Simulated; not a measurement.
Method: DFT PBE, scalar-relativistic, plane waves, PAW. Settings: cutoff 420 eV, Γ-centred meshes spaced at most about 0.3 Å⁻¹, and about 0.25 Å⁻¹ or finer for metals (2π included), Gaussian smearing. No spin polarisation.

Temperature and zero-point effects are left out.

Question: Order these relaxed structures of HfSc2N2 by energy, lowest first, with the energy over the lowest of them.
A.

```
CELL_PARAMETERS angstrom
-1.78213 1.78213 5.32591
1.78213 -1.78213 5.32591
1.78213 1.78213 -5.32591
ATOMIC_POSITIONS crystal
Hf 0.00000 0.00000 0.00000
Sc 0.75000 0.25000 0.50000
Sc 0.25000 0.75000 0.50000
N 0.37717 0.37717 0.00000
N 0.62283 0.62283 0.00000
```

B.

```
CELL_PARAMETERS angstrom
3.58271 0.00000 0.00000
-1.79136 3.10272 0.00000
0.00000 0.00000 7.32631
ATOMIC_POSITIONS crystal
Hf 0.00000 0.00000 0.00000
Sc 0.33333 0.66667 0.34441
Sc 0.66667 0.33333 0.65559
N 0.33333 0.66667 0.65808
N 0.66667 0.33333 0.34192
```

Answer: B (0 meV/atom), A (555 meV/atom). Forms: B P-3m1; A ThCr2Si2 type, I4/mmm. Counting N atoms around Hf and Sc (those within 1.25 times the shortest such distance or 1.15 times the sum of covalent radii; a plus sign parts nearer from farther groups; the shortest distance is added where it is long for a bond): B has Hf 6 from 3.2 Å, Sc 3+1; A has Hf 8, Sc 4. Both come from invented guesses.

These runs have no spin–orbit coupling, which can matter for Hf. Cells relaxed within their symmetry can be saddle points. Some structure types and database cells were kept out of the candidates from the start, so a known form may be missing.
